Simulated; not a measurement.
The calculation used DFT PBE, scalar-relativistic, plane waves, PAW. Several structures of HfBiO6 were relaxed, and the powder pattern of one of them was computed from 10° to 70° in 2θ (λ = 1.5406 Å; lines under 1 % are left out).

Cu Kα1 powder pattern (kinematic, no thermal factors).
2θ (°) (relative intensity): 24.70 (48), 26.16 (28), 28.16 (4), 28.99 (18), 30.82 (100), 36.29 (32), 37.80 (17), 46.24 (3), 47.41 (11), 47.49 (37), 49.16 (20), 50.66 (11), 51.01 (12), 54.18 (19), 55.43 (11), 57.48 (10), 57.89 (7), 58.22 (7), 58.96 (2), 59.75 (5), 60.08 (2), 61.91 (8), 64.20 (12), 67.40 (7)

Question: Which structure gives it?
A.

```cif
data_structure
_symmetry_space_group_name_H-M 'Pm'
_symmetry_Int_Tables_number 6
_cell_length_a 4.2205
_cell_length_b 3.3398
_cell_length_c 8.6135
_cell_angle_alpha 90.000
_cell_angle_beta 95.203
_cell_angle_gamma 90.000
_cell_volume 120.91
loop_
_atom_site_label
_atom_site_type_symbol
_atom_site_symmetry_multiplicity
_atom_site_Wyckoff_symbol
_atom_site_fract_x
_atom_site_fract_y
_atom_site_fract_z
_atom_site_occupancy
Hf1 Hf 1 b 0.72106 0.50000 0.33858 1
Bi1 Bi 1 a 0.27331 0.00000 0.62268 1
O1 O 1 b 0.47083 0.50000 0.84563 1
O2 O 1 a 0.51826 0.00000 0.20339 1
O3 O 1 b 0.15197 0.50000 0.84406 1
O4 O 1 a 0.87324 0.00000 0.20323 1
O5 O 1 b 0.23929 0.50000 0.43712 1
O6 O 1 a 0.75204 0.00000 0.50531 1
```

B.

```cif
data_structure
_symmetry_space_group_name_H-M 'Amm2'
_symmetry_Int_Tables_number 38
_cell_length_a 7.2020
_cell_length_b 3.5777
_cell_length_c 6.8074
_cell_angle_alpha 90.000
_cell_angle_beta 90.000
_cell_angle_gamma 90.000
_cell_volume 175.40
loop_
_atom_site_label
_atom_site_type_symbol
_atom_site_symmetry_multiplicity
_atom_site_Wyckoff_symbol
_atom_site_fract_x
_atom_site_fract_y
_atom_site_fract_z
_atom_site_occupancy
Hf1 Hf 2 b 0.50000 0.50000 0.29448 1
Bi1 Bi 2 a 0.00000 0.00000 0.20292 1
O1 O 2 a 0.00000 0.50000 0.38804 1
O2 O 2 b 0.50000 0.00000 0.10817 1
O3 O 4 c 0.30260 0.00000 0.40145 1
O4 O 4 c 0.23813 0.50000 0.10175 1
```

C.

```cif
data_structure
_symmetry_space_group_name_H-M 'P3m1'
_symmetry_Int_Tables_number 156
_cell_length_a 3.3595
_cell_length_b 3.3595
_cell_length_c 15.6905
_cell_angle_alpha 90.000
_cell_angle_beta 90.000
_cell_angle_gamma 120.000
_cell_volume 153.36
loop_
_atom_site_label
_atom_site_type_symbol
_atom_site_symmetry_multiplicity
_atom_site_Wyckoff_symbol
_atom_site_fract_x
_atom_site_fract_y
_atom_site_fract_z
_atom_site_occupancy
Hf1 Hf 1 a 0.00000 0.00000 0.01203 1
Bi1 Bi 1 a 0.00000 0.00000 0.37016 1
O1 O 1 b 0.33333 0.66667 0.44231 1
O2 O 1 c 0.66667 0.33333 0.29805 1
O3 O 1 a 0.00000 0.00000 0.65247 1
O4 O 1 a 0.00000 0.00000 0.73000 1
O5 O 1 b 0.33333 0.66667 0.07068 1
O6 O 1 c 0.66667 0.33333 0.95330 1
```

Answer: B. Its strongest line, at 2θ = 30.82°, has d = λ/(2 sin θ) = 2.899 Å and is the (1 1 1) reflection of the conventional Amm2 cell with a = 7.202 Å, b = 3.578 Å, c = 6.807 Å. The others have their strongest lines at 10.3° (A); 16.9° (C).

The cells needn't be stable.
